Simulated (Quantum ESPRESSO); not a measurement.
The system is HfGe.

```
Hf Ge
1.0
     3.59577    0.00000    0.00000
     0.00000    3.59577    0.00000
     0.00000    0.00000    3.59577
Hf Ge
1 1
Direct
  0.00000 0.00000 0.00000
  0.50000 0.50000 0.50000
```

The cell was built by a generator and needn't be a form met in nature.

| Property | Result |
| --- | --- |
| Program | Quantum ESPRESSO 7.5 |
| Task | phonon dispersion |
| Functional | PBEsol |
| Potentials or basis | GBRV 1.5 PBEsol |
| Cutoff | 612 eV |
| Density cutoff | 4898 eV |
| k mesh | 6 × 6 × 6 |
| Occupations | cold, width 0.2 eV |
| Spin | no spin polarisation |
| Mixing beta | 0.5 |
| Most SCF iterations | 120 |
| SCF threshold | 4e-10 Ry |
| q mesh | 2 × 2 × 2 |

The cell and the atoms were relaxed first, to 18.04 Å³/atom (a = 3.304 Å, b = 3.304 Å, c = 3.304 Å, α = 90.00°, β = 90.00°, γ = 90.00°), and the response was taken there.

**Question.** Is this structure dynamically stable at this level, and how far does the spectrum reach?

**Answer.** No: the interpolated spectrum has imaginary modes, down to 61i cm⁻¹ near X. The highest frequency is 187 cm⁻¹.

Phonon frequencies at the corners of the path (cm⁻¹, interpolated; i marks imaginary ones):
```csv
point,frequencies
Γ,0 0 0 152 152 152
X,61i 61i 102 111 111 160
M,26i 26i 27 63 187 187
R,100 100 100 118 118 118
```

Phonon states per cell in windows of 20 cm⁻¹ (negative: imaginary):
```csv
from (cm⁻¹),total,Hf,Ge
-60,0.72,0.59,0.13
-40,0.58,0.45,0.14
-20,0.25,0.18,0.07
0,0.21,0.14,0.07
20,0.20,0.14,0.06
40,0.50,0.36,0.13
60,0.47,0.35,0.11
80,0.25,0.09,0.17
100,0.48,0.05,0.43
120,0.52,0.09,0.43
140,0.78,0.24,0.54
160,0.97,0.29,0.68
180,0.05,0.02,0.03
```

A q mesh this small can miss soft modes between its points.

Caveat: the mesh is thin for the phonons of a metal; some modes are imaginary; the volume moved by over 15 % at a fixed basis, so the end points are rough; the q mesh is small, so phonon branches between its points and thermal values are rough.

The Quantum ESPRESSO run behind this took 6.5 min of wall time on 4 MPI ranks of Arm Neoverse V1. The host was shared with other jobs, which can slow a run.
